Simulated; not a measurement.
Theory: DFT PBE, scalar-relativistic, plane waves, PAW. Cutoff 420 eV, Γ-centred meshes of about 0.25 Å⁻¹ or finer for metals and 0.3 Å⁻¹ for insulators (2π included), Gaussian smearing. No spin polarisation.

These are static total energies at zero pressure.

Compare these two cells of Li₃ZrO, each relaxed at this level.

A.

```cif
data_structure
_symmetry_space_group_name_H-M 'P4/nmm:1'
_symmetry_Int_Tables_number 129
_cell_length_a 3.2272
_cell_length_b 3.2272
_cell_length_c 15.0628
_cell_angle_alpha 90.000
_cell_angle_beta 90.000
_cell_angle_gamma 90.000
_cell_volume 156.88
loop_
_atom_site_label
_atom_site_type_symbol
_atom_site_symmetry_multiplicity
_atom_site_Wyckoff_symbol
_atom_site_fract_x
_atom_site_fract_y
_atom_site_fract_z
_atom_site_occupancy
Li1 Li 2 b 0.50000 0.50000 0.50000 1
Li2 Li 2 c 0.50000 0.00000 0.21495 1
Li3 Li 2 c 0.50000 0.00000 0.66438 1
Zr1 Zr 2 c 0.50000 0.00000 0.92681 1
O1 O 2 c 0.50000 0.00000 0.08506 1
```

B.

```cif
data_structure
_symmetry_space_group_name_H-M 'P-3m1'
_symmetry_Int_Tables_number 164
_cell_length_a 3.1701
_cell_length_b 3.1701
_cell_length_c 20.3478
_cell_angle_alpha 90.000
_cell_angle_beta 90.000
_cell_angle_gamma 120.000
_cell_volume 177.09
loop_
_atom_site_label
_atom_site_type_symbol
_atom_site_symmetry_multiplicity
_atom_site_Wyckoff_symbol
_atom_site_fract_x
_atom_site_fract_y
_atom_site_fract_z
_atom_site_occupancy
Li1 Li 2 d 0.66667 0.33333 0.17734 1
Li2 Li 2 d 0.33333 0.66667 0.32107 1
Li3 Li 2 d 0.66667 0.33333 0.44065 1
Zr1 Zr 2 d 0.33333 0.66667 0.06176 1
O1 O 2 c 0.00000 0.00000 0.12985 1
```

Task: Which is lower in energy, and by how much?

Result: B is lower, by 196 meV/atom. A has space group P4/nmm (No. 129), 15.7 Å³/atom and no gap on its mesh; B has space group P-3m1 (No. 164), 17.7 Å³/atom and no gap. Counting Li or Zr atoms around O (for each partner element, those within 1.25 times its shortest distance or 1.15 times the sum of covalent radii, where it is the nearest in units of that sum or under 1.3), A and B both have O 6. The lower one is the more open, so pressure narrows the difference. Both come from trial cells of a structure search.

Trial moments fell under 0.15 μB along the way in P4/nmm and P-3m1; another start might hold them. With atoms moved at random, B came back. A had no clear such test and can be a saddle point.

Wall times, where recorded: PBE single point (2 runs, 10 atoms), 33 to 69 s each on one thread; PBE phonon run, 6.7 min on 3 threads; PBE cell relaxation (2 runs, 10 atoms), 5.2 to 8.7 min each on one thread. They ran on Intel Xeon at 2.5 GHz (Skylake/Cascade Lake). Launch command of the longest: `dft run input.yaml --threads 1 --pin off --max-ram 2560MiB --backend cpu --events-out ev --progress --plain --runs-dir out`. This isn't a like-for-like benchmark. The hosts were shared, so the times are rough. The program was a development build.
